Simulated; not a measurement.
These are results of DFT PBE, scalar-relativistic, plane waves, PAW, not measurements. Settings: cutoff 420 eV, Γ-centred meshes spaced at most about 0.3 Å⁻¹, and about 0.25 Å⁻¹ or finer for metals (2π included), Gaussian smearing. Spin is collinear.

These are static total energies at zero pressure.

Problem. Order these relaxed structures of VSnTe₃ by energy, lowest first, with the energy over the lowest of them.
A.
(parallel moments up to 1.9 μB)
```cif
data_structure
_symmetry_space_group_name_H-M 'R-3:H'
_symmetry_Int_Tables_number 148
_cell_length_a 7.1663
_cell_length_b 7.1663
_cell_length_c 21.4811
_cell_angle_alpha 90.000
_cell_angle_beta 90.000
_cell_angle_gamma 120.000
_cell_volume 955.39
loop_
_atom_site_label
_atom_site_type_symbol
_atom_site_symmetry_multiplicity
_atom_site_Wyckoff_symbol
_atom_site_fract_x
_atom_site_fract_y
_atom_site_fract_z
_atom_site_occupancy
V1 V 6 c 0.33333 0.66667 0.00139 1
Sn1 Sn 6 c 0.00000 0.00000 0.06524 1
Te1 Te 18 f 0.99791 0.39027 0.08032 1
```

B.
(parallel moments up to 2.0 μB)
```cif
data_structure
_symmetry_space_group_name_H-M 'C2/m'
_symmetry_Int_Tables_number 12
_cell_length_a 7.5496
_cell_length_b 12.9926
_cell_length_c 7.0435
_cell_angle_alpha 90.000
_cell_angle_beta 117.474
_cell_angle_gamma 90.000
_cell_volume 612.97
loop_
_atom_site_label
_atom_site_type_symbol
_atom_site_symmetry_multiplicity
_atom_site_Wyckoff_symbol
_atom_site_fract_x
_atom_site_fract_y
_atom_site_fract_z
_atom_site_occupancy
V1 V 4 g 0.50000 0.83166 0.00000 1
Sn1 Sn 4 i 0.88058 0.00000 0.73020 1
Te1 Te 8 j 0.70273 0.80691 0.76436 1
Te2 Te 4 i 0.28682 0.00000 0.75490 1
```

Solution. B (0 meV/atom), A (32 meV/atom). Forms: B C2/m; A R-3. Counting Te atoms around Sn and V (those within 1.25 times the shortest such distance or 1.15 times the sum of covalent radii): B has V 6, Sn 4; A has V 6, Sn 3. Both come from invented guesses. The lowest form computed isn't among them: it has space group P3m1 (No. 156), 30.4 Å³/atom and lies 48 meV/atom below the best shown.

Weakly bound directions are ill-defined at this level, which has no dispersion term (R-3), and this can change margins and order among such cells. Spin–orbit coupling, which can matter for Te, is left out. The magnetic state reached may not be the lowest. Cells relaxed within their symmetry can be saddle points. Some structure types and database cells were kept out of the candidates from the start, so a known form may be missing.
